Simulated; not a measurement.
Sb started on a Si site next to a Si vacancy in α-quartz SiO2, 71 atoms, charge 0

All numbers come from an electronic-structure code (PAW, plane waves, no spin–orbit coupling) at the single k point (¼, ¼, ¼) without its symmetry partners. The atoms were relaxed with PBEsol in a fixed cell; other functionals are single points on those atoms unless said otherwise. The valence top and gap of the host come from its small cell on a dense mesh, with the band extrema sought between the mesh points, lined up by the mean potential, PBEsol gap 5.72 eV, HSE06 gap 7.67 eV, r²SCAN gap 6.49 eV.

Cell: a = 9.902 Å, b = 9.902 Å, c = 10.886 Å, α = 90.00°, β = 90.00°, γ = 120.00°.

Nearest atoms after relaxation, from the placed atom (for vacancies from the middle of the vacant sites): O at 1.86 Å, O at 1.88 Å, O at 1.92 Å, O at 1.92 Å, O at 2.91 Å, O at 3.24 Å, Si at 3.25 Å, Si at 3.29 Å.

Chemical potentials μ are those of reference phases of the elements at zero temperature by the same functional (the usual solids, diamond for C, grey Sn, and the molecules H2, N2, O2, F2, Cl2, Br2 and S8).

```csv
functional,E(defect) − E(host) − Σ nμ + q·E_VBM (eV),monopole (eV),alignment (eV),formation energy at E_F = VBM (eV),moment (μB),"wall time, shared host"
PBEsol,20.23,0.00,0.00,20.23,1.0 (absolute 3.0),14 s on NVIDIA GB200 (relaxation)
```

Problem. Estimate the formation energy and moment that HSE06 gives on these atoms.

Solution. 21.03 eV at E_F = VBM, moment 1.0 (absolute 3.2) μB. r²SCAN gives 20.70 eV.

HSE06 one-electron levels near the gap (the ten most localised at most), from the host's valence top:

```tsv
level (eV)	spin	filling	atoms sharing it	element of the atom with most weight
0.14	up	1.00	2.5	O
0.19	up	1.00	3.2	O
0.47	down	1.00	2.4	O
0.59	down	1.00	2.3	O
0.60	up	1.00	2.5	O
3.11	up	0.00	1.6	O
3.87	down	0.00	1.6	O
4.52	down	0.00	2.8	O
5.42	up	0.00	5.0	Sb
5.61	down	0.00	5.7	Sb
```

r²SCAN one-electron levels near the gap (the ten most localised at most), from the host's valence top:

```tsv
level (eV)	spin	filling	atoms sharing it	element of the atom with most weight
0.25	down	1.00	3.1	O
0.34	up	1.00	2.1	O
0.38	down	1.00	3.0	O
0.51	up	1.00	2.0	O
0.57	down	1.00	2.7	O
1.71	down	0.00	1.9	O
2.33	down	0.00	1.6	O
2.94	up	0.00	2.5	O
4.10	down	0.00	5.0	Sb
4.22	up	0.00	5.3	Sb
```

All elements are taken at their own reference at once; growth conditions shift these energies, within the limits that competing phases set.

One k point and a cell of this size can leave errors of several tenths of an eV in such numbers.
